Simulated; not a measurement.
CsH built on the zincblende prototype, relaxed with r2SCAN in a plane-wave code. Space group F-43m (No. 216), cubic; conventional cell a = 6.990 Å, 42.70 Å³ an atom. Cs is surrounded by 4 H at 3.03 Å; H is surrounded by 4 Cs at 3.03 Å.

The axes x, y and z are those of this cell:
```
CELL_PARAMETERS angstrom
0.00000 3.49517 3.49517
3.49517 0.00000 3.49517
3.49517 3.49517 0.00000
ATOMIC_POSITIONS crystal
Cs 0.00000 0.00000 0.00000
H 0.25000 0.25000 0.25000
```

Unstrained: The PBE gap is indirect, 2.871 eV (W to X), below the direct gap of 2.909 eV at X. r2SCAN gives an indirect gap of 3.144 eV, from W to X; the least direct gap is 3.180 eV at X. The HSE06 gap is indirect, 3.781 eV (W to X), below the direct gap of 3.813 eV at X. Meshes: PBE 6×6×6, r2SCAN 6×6×6, HSE06 4×4×4. Strains are changes of length per length. After each strain the atoms were relaxed again with r2SCAN within the symmetry that the strain leaves, so tilts or polar shifts that break it weren't tested; points keep the names that they have in the unstrained zone. Under uniaxial strain the other axes carry as much stress as the strained one: the cell is very soft in shear and may be mechanically unstable. No spin polarisation and no zero-point or thermal motion; the cell was built from a prototype and may be hypothetical.

Problem. Apply uniaxial -1.61 % along x, other directions held. How far does the gap move, against the unstrained cell?

Solution. PBE: the gap goes from 2.871 to 2.851 eV (-0.020 eV). r2SCAN: the gap goes from 3.144 to 3.123 eV (-0.021 eV). HSE06: the gap goes from 3.781 to 3.763 eV (-0.018 eV). The r2SCAN energy rises by 0.3 meV an atom.

Problem. Apply uniaxial -2.22 % along z, other directions held. How far does the gap move, against the unstrained cell?

Solution. PBE: the gap goes from 2.871 to 2.843 eV (-0.028 eV). r2SCAN: the gap goes from 3.144 to 3.115 eV (-0.029 eV). HSE06: the gap goes from 3.781 to 3.756 eV (-0.025 eV). The r2SCAN energy rises by 0.5 meV an atom.

Problem. Estimate what uniaxial +1.54 % along [111], other directions held does to the gap.

Solution. PBE: the gap goes from 2.871 to 2.880 eV (+0.009 eV). r2SCAN: the gap goes from 3.144 to 3.156 eV (+0.012 eV). HSE06: the gap goes from 3.781 to 3.788 eV (+0.007 eV). The r2SCAN energy rises by 0.3 meV an atom.

Spin-orbit coupling is left out.

The meshes of the hybrids are coarse, so their gaps aren't converged to the digits shown.

Wall time of the runs with 2 atoms in the input: PBE single point (4 runs), 1.4 to 2.3 s each; r2SCAN single point (4 runs), 3.3 to 5.6 s each; HSE06 single point (4 runs), 31 to 43 s each. They ran on 2 to 4 threads of Arm Neoverse N1 or Intel Xeon Platinum 8375C (Ice Lake). Launch command of the longest: `dft run input.yaml --threads 4 --pin off --max-ram 3686MiB --backend cpu --events-out ev --progress --plain --runs-dir out`. Each time covers all that its run computed. The hosts were shared, so the times are rough. The program was a development build.
